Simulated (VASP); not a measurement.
Runs of VASP 6.6.1 on Cu5C2. The cell holds a slab with vacuum, 7 atoms: a = 2.556 Å, b = 2.556 Å, c = 24.248 Å, α = 90.00°, β = 90.00°, γ = 120.00°. The cell was built by a generator and needn't be a form met in nature.

```csv
level,potentials or basis,gap on the mesh (eV),largest force (eV/Å)
PBE,"VASP PAW PBE potentials, release 64 (Cu, C)",none,0.20
LDA,"VASP PAW LDA potentials, release 64 (Cu, C)",none,(b)
PBE+D4,"VASP PAW PBE potentials, release 64 (Cu, C)",none,(a)
PBE+D3(BJ),"VASP PAW PBE potentials, release 64 (Cu, C)",none,0.28
PBE+TS,"VASP PAW PBE potentials, release 64 (Cu, C)",none,0.33
```

Alike in all rows: task single point; no spin polarisation; cell as given; k mesh 12 × 12 × 1; cutoff (eV) 520; smearing fermi-dirac 0.05 eV.

Question: Fill in the values left out.

Answer: (a) 0.25; (b) 0.50.

Caveats: atom-pairwise D2, TS and ULG terms overbind metals (some runs).

A k mesh can miss the band edges.

A gap of «none» marks a metal or a gap under the smearing width.

Not every run made on this cell is shown here.

Cost: 5 timed runs behind this (inputs of 7 atoms) took 2.2 to 2.4 min of wall time each (median 2.3 min), on one MPI rank of AMD EPYC 9R45 (Zen 5). For example: LDA single point, 2.2 min; PBE+D3(BJ) single point, 2.4 min. This isn't a like-for-like benchmark. The hosts were shared, so the times are rough.
